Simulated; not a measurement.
Theory: DFT PBE, scalar-relativistic, plane waves, PAW. Settings: cutoff 420 eV, Γ-centred meshes spaced at most about 0.3 Å⁻¹, and about 0.25 Å⁻¹ or finer for metals (2π included), Gaussian smearing. No spin polarisation.

Temperature and zero-point effects are left out.

Problem. Order these relaxed structures of HfBi2O2 by energy, lowest first, with the energy over the lowest of them.
A.

```xyz
5
Lattice="-2.7226 2.7226 3.7769 2.7226 -2.7226 3.7769 2.7226 2.7226 -3.7769" Properties=species:S:1:pos:R:3 pbc="T T T"
Hf    0.0000    0.0000    0.0000
Bi    2.7226    0.0000    1.8884
Bi    0.0000    2.7226    1.8884
O     0.0000    0.0000    5.5551
O     0.0000    0.0000    1.9987
```

B.

```xyz
5
Lattice="3.7207 0.0000 0.0000 -1.8604 3.2222 0.0000 0.0000 0.0000 9.7443" Properties=species:S:1:pos:R:3 pbc="T T T"
Hf    0.0000    0.0000    0.0000
Bi    0.0000    0.0000    6.4236
Bi    0.0000    0.0000    3.3207
O     0.0000    2.1482    0.0000
O     1.8604    1.0741    0.0000
```

C.

```xyz
5
Lattice="-2.1453 2.1453 5.6324 2.1453 -2.1453 5.6324 2.1453 2.1453 -5.6324" Properties=species:S:1:pos:R:3 pbc="T T T"
Hf    0.0000    0.0000    0.0000
Bi    0.0000    2.1453    2.8162
Bi    2.1453    0.0000    2.8162
O     0.0000    2.1453    0.0000
O     2.1453    0.0000    0.0000
```

D.

```xyz
5
Lattice="-2.0202 2.0202 6.4533 2.0202 -2.0202 6.4533 2.0202 2.0202 -6.4533" Properties=species:S:1:pos:R:3 pbc="T T T"
Hf    0.0000    0.0000    0.0000
Bi    0.0000    0.0000    4.8839
Bi    0.0000    0.0000    8.0228
O     0.0000    0.0000    1.9941
O     0.0000    0.0000   10.9125
```

Solution. C (0 meV/atom), B (182 meV/atom), D (416 meV/atom), A (586 meV/atom). Forms: C I4/mmm; B P6/mmm; D I4/mmm; A I4/mmm. Counting O atoms around Bi and Hf (those within 1.25 times the shortest such distance or 1.15 times the sum of covalent radii; the shortest distance is added where it is long for a bond): C has Hf 4, Bi 2 from 2.8 Å; B has Hf 6, Bi 6 from 4.0 Å; D has Hf 2, Bi 5 from 2.9 Å; A has Hf 2, Bi 4 from 2.7 Å. All come from invented guesses. The lowest form computed isn't among them: it has space group P-6m2 (No. 187), 21.0 Å³/atom and lies 254 meV/atom below the best shown.

Spin–orbit coupling, which can matter for Bi and Hf, is left out. Cells relaxed within their symmetry can be saddle points. Some structure types and database cells were kept out of the candidates from the start, so a known form may be missing.
